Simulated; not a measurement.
Level of theory: DFT PBE, scalar-relativistic, plane waves, PAW. All cells share a 420 eV cutoff and Γ-centred k meshes spaced about 0.3 Å⁻¹ or finer (0.25 for metals, 2π included). No spin polarisation in the final relaxations.

All energies are static (0 K, no zero-point motion). All come from trial cells, and lower structures may exist.

Problem. Order these relaxed structures of Sn3TeS2 by energy, lowest first, with the energy over the lowest of them.
A. Space group P-3m1 (No. 164), trigonal, a = 4.270 Å, c = 10.418 Å. Around Sn on a site of symmetry -3m lie 6 S at 2.95 Å; Sn on a site of symmetry 3m has 3 S at 2.94 Å and 3 Te at 3.16 Å; Te is surrounded by 6 Sn at 3.16 Å; S has 6 Sn at 2.94–2.95 Å.
B. Space group Immm (No. 71), orthorhombic, a = 4.254 Å, b = 6.106 Å, c = 12.775 Å. Around Sn on a site of symmetry mmm lie 4 S at 2.97 Å and 2 Te at 3.05 Å; Sn on a site of symmetry mm2 has 4 S at 2.90–3.07 Å and 2 Te at 3.16 Å; Te is surrounded by 6 Sn at 3.05–3.16 Å; S has 6 Sn at 2.90–3.07 Å.
C. Space group P-4m2 (No. 115), tetragonal, a = 4.241 Å, c = 9.611 Å. Around Sn on a site of symmetry 2mm lie 1 S at 2.59 Å and 4 S at 3.00 Å; Sn on a site of symmetry -4m2 has 4 Te at 3.00 Å; Te is surrounded by 4 Sn at 3.00 Å; S has 1 Sn at 2.59 Å and 4 Sn at 3.00 Å.
D. Space group I4/mmm (No. 139), tetragonal, a = 4.305 Å, c = 18.073 Å. Around Sn on a site of symmetry 4mm lie 1 S at 2.84 Å, 4 S at 3.05 Å and 1 Te at 3.17 Å; Sn on a site of symmetry 4/mmm has 2 S at 3.02 Å and 4 Te at 3.04 Å; Te is surrounded by 6 Sn at 3.04–3.17 Å; S is surrounded by 1 Sn at 2.84 Å and 5 Sn at 3.02–3.05 Å.

Solution. A (0 meV/atom), B (26 meV/atom), D (43 meV/atom), C (111 meV/atom). Forms: A Te and S ordered on rock salt sites, P-3m1; B Te and S ordered on rock salt sites, Immm; D Te and S ordered on rock salt sites, I4/mmm; C P-4m2. Counting S or Te atoms around Sn (for each partner element, those within 1.25 times its shortest distance or 1.15 times the sum of covalent radii, where it is the nearest in units of that sum or under 1.3; a plus sign parts groups by distance over the sum of covalent radii; the shortest distance is added where it exceeds 1.18 times the sum of covalent radii; a slash parts the counts of unlike sites): A has Sn 6/6 from 3.0 Å; B has Sn 6; D has Sn 6; C has Sn 4/1+4.

Weakly bound directions are ill-defined at this level, which has no dispersion term (P-4m2), and this can change margins and order among such cells. These runs have no spin–orbit coupling, which can matter for Te. The P-3m1 cell has imaginary phonons, to 58i cm⁻¹. Without a clear test, and held by symmetry: Immm, I4/mmm and P-4m2.

Some types were kept out of the candidates beforehand, so the set may lack a known form.

Cost: 8 of the runs behind this (PBE cell relaxation; inputs of 6 atoms) took 14 s to 7.2 min of wall time each (median 88 s), on one thread of Arm Neoverse V2. Launch command: `dft run input.yaml --threads 1 --pin off --max-ram 2560MiB --backend cpu --events-out ev --progress --plain --runs-dir out`. The hosts were shared with other jobs. The program was a development build.
